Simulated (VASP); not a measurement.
## VASP 6.6.1, PBE single-point calculation, AgRhO2 (strained delafossite (3R))

INCAR

```
ISIF = 2
IBRION = -1
ISMEAR = -1
NSW = 0
EDIFF = 1E-7
SIGMA = 0.02
ENCUT = 520
NBANDS = 27
GGA = PE
LCHARG = .FALSE.
PREC = Accurate
NELM = 120
LASPH = .TRUE.
LWAVE = .FALSE.
LREAL = .FALSE.
```

KPOINTS

```
KPOINTS created by Atomic Simulation Environment
0
Gamma
10 10 10
0 0 0
```

KPOINTS_OPT

```
special points
11
Reciprocal
0.0000000000 0.0000000000 0.0000000000 1
0.5000000000 0.5000000000 0.5000000000 1
0.8197980328 0.1802019672 0.5000000000 1
0.5000000000 -0.1802019672 0.1802019672 1
0.5000000000 0.0000000000 0.0000000000 1
0.3401009836 -0.3401009836 0.0000000000 1
0.6598990164 0.0000000000 0.3401009836 1
0.5000000000 0.0000000000 0.5000000000 1
0.1000000000 0.4000000000 0.4000000000 1
0.0000000000 0.3645830000 -0.3645830000 1
0.0911460000 0.4114580000 0.4114580000 1
```

POSCAR

```
Ag Rh O
 1.0000000000000000
     1.5526084182841948    0.8963988882257917    6.1838609081024156
    -1.5526084182841948    0.8963988882257917    6.1838609081024156
     0.0000000000000000   -1.7927977765015837    6.1838609080951681
 Ag  Rh  O
   1   1   2
Cartesian
 -0.0000000000000000  0.0000000000000000  0.0000000000000000
  0.0000000000000000 -0.0000000000250001  9.2757913621499988
  0.0000000000000000 -0.0000000000056575  2.0990887516193819
 -0.0000000000000000 -0.0000000000443429 16.4524939726806174
```

VASP ran with the recommended PBE PAW datasets (38 valence electrons in the cell).

Command

```
mpirun -np 1 vasp_std
```

OSZICAR

```
N       E                     dE             d eps       ncg     rms          rms(c)
DAV:   1     0.345360279342E+03    0.34536E+03   -0.22119E+04  6392   0.145E+03
DAV:   2    -0.944045526152E+01   -0.35480E+03   -0.34222E+03  6984   0.401E+02
DAV:   3    -0.255544826510E+02   -0.16114E+02   -0.15968E+02  7091   0.903E+01
DAV:   4    -0.256871594031E+02   -0.13268E+00   -0.13260E+00  6908   0.861E+00
DAV:   5    -0.256884507349E+02   -0.12913E-02   -0.12913E-02  6871   0.862E-01    0.247E+01
DAV:   6    -0.228843885921E+02    0.28041E+01   -0.14371E+01  6943   0.367E+01    0.129E+01
DAV:   7    -0.222371700431E+02    0.64722E+00   -0.40095E+00  6760   0.240E+01    0.965E+00
DAV:   8    -0.221578476240E+02    0.79322E-01   -0.64761E-01  6576   0.763E+00    0.231E+00
DAV:   9    -0.221471638729E+02    0.10684E-01   -0.50299E-02  7251   0.282E+00    0.343E-01
DAV:  10    -0.221473875118E+02   -0.22364E-03   -0.74931E-03  6665   0.584E-01    0.242E-01
DAV:  11    -0.221474433830E+02   -0.55871E-04   -0.65202E-04  6984   0.239E-01    0.693E-02
DAV:  12    -0.221474155949E+02    0.27788E-04   -0.72126E-05  6894   0.110E-01    0.235E-02
DAV:  13    -0.221474165521E+02   -0.95715E-06   -0.15758E-05  6705   0.307E-02    0.118E-02
DAV:  14    -0.221474158396E+02    0.71252E-06   -0.28559E-06  7044   0.140E-02    0.271E-03
DAV:  15    -0.221474158002E+02    0.39347E-07   -0.32833E-07  6869   0.466E-03
   1 F= -.22147416E+02 E0= -.22147416E+02  d E =-.285401E-07
       N       E                     dE             ncg
DAV:   1     0.833569466182E+04   -0.12316E+05      602
DAV:   2     0.456531811345E+04   -0.37704E+04      658
DAV:   3     0.441129610688E+04   -0.15402E+03      708
DAV:   4     0.440997714640E+04   -0.13190E+01      655
DAV:   5     0.440996147244E+04   -0.15674E-01      656
DAV:   6     0.440996106222E+04   -0.41022E-03      720
DAV:   7     0.440996105039E+04   -0.11834E-04      704
DAV:   8     0.440996105004E+04   -0.34798E-06      579
DAV:   9     0.440996105003E+04   -0.10572E-07      397
```

From OUTCAR

```
k-points           NKPTS =    116   k-points in BZ     NKDIM =    116   number of bands    NBANDS=     27

   NELECT =      38.0000    total number of electrons

   dimension x,y,z NGX =    48 NGY =   48 NGZ =   48
   dimension x,y,z NGXF=    96 NGYF=   96 NGZF=   96

  energy-cutoff  :      520.00
  volume of cell :       51.64
      direct lattice vectors                 reciprocal lattice vectors
     1.552608418  0.896398888  6.183860908     0.322038702  0.185929131  0.053903757
    -1.552608418  0.896398888  6.183860908    -0.322038702  0.185929131  0.053903757
     0.000000000 -1.792797777  6.183860908     0.000000000 -0.371858263  0.053903757

 k-points in reciprocal lattice and weights: KPOINTS created by Atomic Simulation Env
   0.00000000  0.00000000  0.00000000       0.001
   0.10000000  0.00000000  0.00000000       0.006
   0.20000000  0.00000000  0.00000000       0.006
   0.30000000  0.00000000  0.00000000       0.006
   0.40000000  0.00000000  0.00000000       0.006
   0.50000000  0.00000000  0.00000000       0.003
   0.10000000  0.10000000  0.00000000       0.006
   0.20000000  0.10000000  0.00000000       0.012
   ...

 E-fermi :   6.7668

 k-point     1 :       0.0000    0.0000    0.0000
  band No.  band energies     occupation
      1     -40.0328      2.00000
      2     -40.0328      2.00000
      3     -39.8958      2.00000
      4     -13.3733      2.00000
      5     -11.9340      2.00000
      6      -1.3533      2.00000
      7      -0.1586      2.00000
      8      -0.1586      2.00000
      9       1.4238      2.00000
     10       2.5281      2.00000
     11       2.5281      2.00000
     12       2.6613      2.00000
     13       3.2176      2.00000
     14       3.2176      2.00000
     15       3.5905      2.00000
     16       3.5905      2.00000
     17       4.8778      2.00000
     18       4.8778      2.00000
     19       5.6349      2.00000
     20       7.8916      0.00000
     21       9.4694      0.00000
     22       9.4694      0.00000
     23      12.1682      0.00000
     24      14.1351      0.00000
     25      17.6938      0.00000
     26      22.2379      0.00000
     27      22.9929      0.00000

 k-point     2 :       0.1000    0.0000    0.0000
  band No.  band energies     occupation
      1     -40.0478      2.00000
      2     -40.0362      2.00000
      3     -39.8933      2.00000
      4     -13.2834      2.00000
      5     -11.9738      2.00000
      6      -1.2320      2.00000
      7      -0.2229      2.00000
      8      -0.0670      2.00000
      9       1.5617      2.00000
     10       2.4682      2.00000
     11       2.6176      2.00000
     12       2.7633      2.00000
     13       3.1023      2.00000
     14       3.1143      2.00000
     15       3.1656      2.00000
     16       3.3860      2.00000
     17       5.1031      2.00000
     18       5.2082      2.00000
     19       5.6851      2.00000
     20       8.0258      0.00000
     21       9.1497      0.00000
     22       9.3915      0.00000
     23      12.5942      0.00000
     24      14.3852      0.00000
     25      18.1084      0.00000
     26      21.3132      0.00000
     27      22.0328      0.00000

 k-point     3 :       0.2000    0.0000    0.0000
  band No.  band energies     occupation
      1     -40.0869      2.00000
      2     -40.0451      2.00000
      3     -39.8868      2.00000
      4     -13.0433      2.00000
      5     -12.0758      2.00000
      6      -0.9085      2.00000
      7      -0.3013      2.00000
      8       0.1696      2.00000
      9       1.6270      2.00000
     10       2.0642      2.00000
     11       2.5642      2.00000
     12       2.5990      2.00000
     13       2.9088      2.00000
     14       2.9097      2.00000
     15       3.3626      2.00000
     16       3.3856      2.00000
     17       5.3387      2.00000
     18       5.6907      2.00000
     19       5.8321      2.00000
     20       8.1771      0.00000
     21       8.7005      0.00000
     22       9.2264      0.00000
     23      13.4993      0.00000
     24      15.0681      0.00000
     25      18.6387      0.00000
     26      19.2835      0.00000
     27      20.4354      0.00000

 k-point     4 :       0.3000    0.0000    0.0000
  band No.  band energies     occupation
      1     -40.1350      2.00000
      2     -40.0561      2.00000
      3     -39.8786      2.00000
      4     -12.7418      2.00000
      5     -12.1916      2.00000
      6      -0.5351      2.00000
      7      -0.2715      2.00000
      8       0.4412      2.00000
      9       0.9409      2.00000
     10       1.8819      2.00000
     11       2.1997      2.00000
     12       2.3254      2.00000
     13       3.2283      2.00000
     14       3.2352      2.00000
     15       3.4806      2.00000
     16       3.7930      2.00000
     17       5.4449      2.00000
     18       5.9094      2.00000
     19       6.0238      2.00000
     20       8.1333      0.00000
     21       8.6571      0.00000
     22       9.1264      0.00000
     23      14.5479      0.00000
     24      15.2188      0.00000
     25      16.7761      0.00000
     26      19.0160      0.00000
     27      20.2921      0.00000

 k-point     5 :       0.4000    0.0000    0.0000
  band No.  band energies     occupation
      1     -40.1736      2.00000
      2     -40.0649      2.00000
      3     -39.8720      2.00000
      4     -12.5269      2.00000
      5     -12.2422      2.00000
      6      -0.5489      2.00000
      7      -0.0594      2.00000
      8       0.6180      2.00000
      9       0.7649      2.00000
     10       1.7010      2.00000
     11       1.8342      2.00000
     12       1.9749      2.00000
     13       3.4876      2.00000
     14       3.5360      2.00000
     15       3.6885      2.00000
     16       4.4741      2.00000
     17       5.4384      2.00000
     18       5.8129      2.00000
     19       6.0652      2.00000
     20       8.3375      0.00000
     21       8.8501      0.00000
     22       9.1486      0.00000
     23      13.1538      0.00000
     24      15.6665      0.00000
     25      17.3615      0.00000
     26      17.9340      0.00000
     27      19.3080      0.00000

 k-point     6 :       0.5000    0.0000    0.0000
  band No.  band energies     occupation
      1     -40.1883      2.00000
      2     -40.0683      2.00000
      3     -39.8695      2.00000
      4     -12.4840      2.00000
      5     -12.2187      2.00000
      6      -0.6804      2.00000
      7       0.0688      2.00000
      8       0.6679      2.00000
      9       1.0501      2.00000
     10       1.3156      2.00000
     11       1.7055      2.00000
     12       1.9132      2.00000
     13       3.5145      2.00000
     14       3.6571      2.00000
     15       3.8194      2.00000
     16       5.0171      2.00000
     17       5.3044      2.00000
     18       5.6961      2.00000
     19       5.9832      2.00000
     20       8.4895      0.00000
     21       9.1764      0.00000
     22       9.1812      0.00000
     23      12.0092      0.00000
     24      16.5017      0.00000
     25      17.1696      0.00000
     26      17.7131      0.00000
     27      18.9569      0.00000

 k-point     7 :       0.1000    0.1000    0.0000
  band No.  band energies     occupation
      1     -40.0478      2.00000
      2     -40.0362      2.00000
      3     -39.8933      2.00000
      4     -13.2809      2.00000
      5     -11.9777      2.00000
      6      -1.2175      2.00000
      7      -0.2128      2.00000
      8      -0.0696      2.00000
      9       1.5607      2.00000
     10       2.4677      2.00000
     11       2.6176      2.00000
     12       2.7770      2.00000
     13       2.8750      2.00000
     14       3.1230      2.00000
     15       3.3234      2.00000
     16       3.3803      2.00000
     17       5.1272      2.00000
     18       5.1878      2.00000
     19       5.7287      2.00000
     20       8.0147      0.00000
     21       9.1593      0.00000
     22       9.4014      0.00000
     23      12.5305      0.00000
     24      14.4307      0.00000
     25      18.1036      0.00000
     26      21.2415      0.00000
     27      22.0621      0.00000

 ...

  Total        0.6355763      0.6355763      1.5251112      0.0000000     -0.0000000      0.0000000
  in kB       19.7198719     19.7198719     47.3192523      0.0000000     -0.0000000      0.0000000
  external PRESSURE =      28.9196654 kB  Pullay stress =       0.0000000 kB

 POSITION                                       TOTAL-FORCE (eV/Angst)
 -----------------------------------------------------------------------------------
      0.00000      0.00000      0.00000         0.000000      0.000000      0.000000
      0.00000     -0.00000      9.27579        -0.000000      0.000000      0.000000
      0.00000     -0.00000      2.09909         0.000000     -0.000000      0.007432
      0.00000     -0.00000     16.45249         0.000000      0.000000     -0.007432
 -----------------------------------------------------------------------------------
    total drift:                               -0.000000      0.000000      0.000000

  FREE ENERGIE OF THE ION-ELECTRON SYSTEM (eV)
  ---------------------------------------------------
  free  energy   TOTEN  =       -22.1474158002 eV

  energy  without entropy=      -22.1474157717  energy(sigma->0) =      -22.14741579
```

```json
{"gap between bands v and c": "0.49 eV", "least direct gap": "0.77 eV", "pressure": "2.9 GPa"}
```

Band v is the last that the valence electrons fill when counted band by band, and c is the next.

The run took about 7.4 min on one core of a shared host (Intel Xeon Platinum 8488C) and held 0.48 GiB at most.
